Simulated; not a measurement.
All numbers below come from DFT PBE, scalar-relativistic, plane waves, PAW. All cells share a 420 eV cutoff and Γ-centred k meshes spaced about 0.3 Å⁻¹ or finer (0.25 for metals, 2π included). Collinear spin in cells that started with moments and kept them past the coarse steps, no spin elsewhere.

These are static total energies at zero pressure. All come from trial cells, and lower structures may exist.

**Question.** Which of these relaxed structures of ZnNi2O5 is the lowest in energy?
A.

```cif
data_structure
_symmetry_space_group_name_H-M 'P3m1'
_symmetry_Int_Tables_number 156
_cell_length_a 2.9435
_cell_length_b 2.9435
_cell_length_c 13.0357
_cell_angle_alpha 90.000
_cell_angle_beta 90.000
_cell_angle_gamma 120.000
_cell_volume 97.81
loop_
_atom_site_label
_atom_site_type_symbol
_atom_site_symmetry_multiplicity
_atom_site_Wyckoff_symbol
_atom_site_fract_x
_atom_site_fract_y
_atom_site_fract_z
_atom_site_occupancy
Zn1 Zn 1 a 0.00000 0.00000 0.70803 1
Ni1 Ni 1 c 0.66667 0.33333 0.08322 1
Ni2 Ni 1 c 0.66667 0.33333 0.47313 1
O1 O 1 b 0.33333 0.66667 0.01505 1
O2 O 1 a 0.00000 0.00000 0.15155 1
O3 O 1 c 0.66667 0.33333 0.76025 1
O4 O 1 b 0.33333 0.66667 0.40485 1
O5 O 1 a 0.00000 0.00000 0.54592 1
```

B.

```cif
data_structure
_symmetry_space_group_name_H-M 'Cmcm'
_symmetry_Int_Tables_number 63
_cell_length_a 3.7079
_cell_length_b 9.4761
_cell_length_c 9.6844
_cell_angle_alpha 90.000
_cell_angle_beta 90.000
_cell_angle_gamma 90.000
_cell_volume 340.28
loop_
_atom_site_label
_atom_site_type_symbol
_atom_site_symmetry_multiplicity
_atom_site_Wyckoff_symbol
_atom_site_fract_x
_atom_site_fract_y
_atom_site_fract_z
_atom_site_occupancy
Zn1 Zn 4 c 0.50000 0.30142 0.75000 1
Ni1 Ni 8 f 0.00000 0.13676 0.55748 1
O1 O 8 f 0.50000 0.45354 0.61067 1
O2 O 8 f 0.50000 0.18854 0.94822 1
O3 O 4 c 0.50000 0.28285 0.25000 1
```

**Answer.** B. It has space group Cmcm (No. 63); the next, A, with space group P3m1 (No. 156), lies 12 meV/atom higher. Largest moments: B no spin, A 0.2 μB. Counting O atoms around Ni and Zn (those within 1.25 times the shortest such distance or 1.15 times the sum of covalent radii, 1.27 where that leaves under three; a plus sign parts nearer from farther groups), the lowest has Zn 6, Ni 6 and the next has Zn 3+1, Ni 6.

For metals, differences of a few meV/atom aren't resolved. No dispersion correction is applied, so the spacing and binding between layers, chains or molecules are poorly described (P3m1), and this can change margins and order among such cells. No Hubbard U is applied to the 3d shell of Ni. The magnetic state reached may not be the lowest. With atoms moved at random, Cmcm came back. Without a clear test, and held by symmetry: P3m1.

Some candidate types were left out of the draw beforehand, so a known form may be missing.

Timing: 4 of the runs behind this (PBE cell relaxation; inputs of 8 to 16 atoms) took 50 s to 24 min of wall time each, on one thread of Intel Xeon 6975P-C (Granite Rapids). Launch command: `dft run input.yaml --threads 1 --pin off --max-ram 2560MiB --backend cpu --events-out ev --progress --plain --runs-dir out`. The hosts were shared, and the program was a development build.
